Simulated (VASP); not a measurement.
Set up this calculation in VASP 6.6.1, as the native input.

| Quantity | Value |
| --- | --- |
| Task | relaxation of cell and atoms |
| Functional | PBE |
| Potentials or basis | VASP PAW PBE potentials, release 64 (Hf_pv, Si) |
| Cutoff | 600 eV |
| k mesh | 6 × 6 × 6 |
| Occupations | gaussian, width 0.1 eV |
| Spin | no spin polarisation |
| Dipole correction | no |
| Further INCAR settings | ALGO = Fast; EDIFF = 1e-06; IBRION = 2; EDIFFG = -0.01; NSW = 100; ISIF = 3 |

The structure of HfSi2 lies in POSCAR:

```
HfSi2
1.0
    5.9340028810      0.0000000000      0.0000000000
    0.0000000000      5.9340028810      0.0000000000
    0.0000000000      0.0000000000      5.9340028810
Hf Si
2 4
Direct
    0.0000000000      0.0000000000      0.0000000000
    0.5000000000      0.5000000000      0.5000000000
    0.2500000000      0.2500000000      0.2500000000
    0.2500000000      0.7500000000      0.7500000000
    0.7500000000      0.7500000000      0.2500000000
    0.7500000000      0.2500000000      0.7500000000
```

The cell was built by a generator and needn't be a form met in nature.

One way to write it, as run:

INCAR

```
SYSTEM = HfSi2
ALGO     = Fast           ! electronic algorithm
EDIFF    = 1E-6           ! SCF threshold, eV
EDIFFG   = -0.01          ! ionic threshold
ENCUT    = 600            ! plane-wave cutoff, eV
GGA      = PE             ! functional
IBRION   = 2              ! ionic algorithm
ISIF     = 3              ! what is computed and relaxed
ISMEAR   = 0              ! smearing method
LASPH    = .TRUE.         ! aspherical terms in the spheres
LCHARG   = .FALSE.        ! write CHGCAR
LREAL    = .FALSE.        ! projectors in reciprocal space
LWAVE    = .FALSE.        ! write WAVECAR
NELM     = 100            ! most SCF steps
NSW      = 100            ! ionic steps
PREC     = Accurate       ! precision mode
SIGMA    = 0.1            ! smearing width, eV
```

KPOINTS

```
k-points
0
G
  6 6 6
  0 0 0
```

Potentials or basis: VASP PAW PBE potentials, release 64 (Hf_pv, Si).

Launch:

```bash
$ cat potpaw_PBE.64/Hf_pv/POTCAR potpaw_PBE.64/Si/POTCAR > POTCAR
$ mpirun -np 1 vasp_std > vasp.out
```

Results of the run:

```
Relaxed volume                         : 34.64 Å³/atom
Relaxed cell                           : a = 5.923 Å, b = 5.923 Å, c = 5.923 Å, α = 90.00°, β = 90.00°, γ = 90.00°
Space group after relaxing (to 0.05 Å) : Pn-3m (No. 224)
Energy gained by relaxing              : 0.1 meV/atom
Ionic steps                            : 3
Pressure after relaxing                : 0.0 GPa
Band gap on the k mesh                 : none (metal or under the smearing width)
```

Run time: 3.1 min on 1 thread of AMD EPYC 9R45 (Zen 5), with other jobs on the host, peak memory 0.37 GiB.
